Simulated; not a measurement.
# Equation of state of manganese, fcc

Computed with an electronic-structure code, DFT, PBE, plane waves (420 eV) with PAW, scalar-relativistic.

The cell is scaled uniformly from the relaxed one, with fractional coordinates and shape fixed. Energies are extrapolated to zero smearing, pressures are those at the given smearing. Magnetic state: spin not included. It is not the lowest magnetic state of this structure.

```csv
V (Å³/atom),E − E₀ (meV/atom),P (GPa)
9.464,166.3,47.26
9.894,67.4,28.02
10.324,15.0,12.53
10.755,0.0,0.07
11.185,15.1,-9.97
11.615,54.5,-18.03
12.045,113.4,-24.50
```

**Question.** Fit a third-order Birch-Murnaghan equation.

**Answer.** V₀ = 10.74 Å³/atom, B₀ = 281 GPa, B₀′ = 4.4.

Time and hardware: 7 timed runs behind this (PBE equation of state) took 5.2 to 7.5 s of wall time each (median 5.7 s), on one thread (processor not recorded). The program was a development build.
